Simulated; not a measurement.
All numbers below come from DFT PBE, scalar-relativistic, plane waves, PAW, and for the lanthanide a 4f-in-core norm-conserving potential. All cells share a 690 eV cutoff and Γ-centred k meshes spaced at most about 0.3 Å⁻¹ (about 0.25 or finer for metals, 2π included). No spin polarisation in the final relaxations.

These are static total energies at zero pressure. All come from trial cells, and lower structures may exist.

Question: Order these relaxed structures of TbS by energy, lowest first, with the energy over the lowest of them.
A. Space group Pm-3m (No. 221), cubic, a = 3.413 Å. Around Tb lie 8 S at 2.96 Å and 6 Tb at 3.41 Å; S has 8 Tb at 2.96 Å and 6 S at 3.41 Å.
B. Space group F-43m (No. 216), cubic, a = 6.141 Å. Around Tb lie 4 S at 2.66 Å; S has 4 Tb at 2.66 Å.
C. Space group Fm-3m (No. 225), cubic, a = 5.546 Å. Tb has 6 S at 2.77 Å; around S lie 6 Tb at 2.77 Å.

Answer: C (0 meV/atom), A (350 meV/atom), B (430 meV/atom). Forms: C rock salt type, Fm-3m; A caesium chloride type, Pm-3m; B zinc blende type, F-43m. Counting S atoms around Tb (those within 1.25 times the shortest such distance or 1.15 times the sum of covalent radii, 1.27 where that leaves under three): C has Tb 6; A has Tb 8; B has Tb 4.

In Fm-3m, Pm-3m, F-43m an odd number of valence electrons (the lanthanide is held trivalent, its 4f shell in the core) allows no gap without spin; another valence of the lanthanide, a larger cell or a magnetic state could open one. A magnetic state wasn't ruled out in cells without spin, among them Pm-3m. Cells relaxed within their symmetry can be saddle points. The part of the Crystallography Open Database at hand lists TbS in space group No. 225; sharing a group (Fm-3m) doesn't make a cell the listed structure. Some types were kept out of the candidates beforehand, so the set may lack a known form.

The lanthanide is trivalent by construction, without f bands, f moments or other valences.

Run times: 3 of the runs behind this (PBE cell relaxation; inputs of 2 atoms) took 19 s to 3 min of wall time each, on one thread of Intel Xeon at 2.7 GHz. Launch command: `dft run input.yaml --threads 1 --pin off --max-ram 2560MiB --backend cpu --events-out ev --progress --plain --runs-dir out`. The hosts were shared, and the program was a development build.
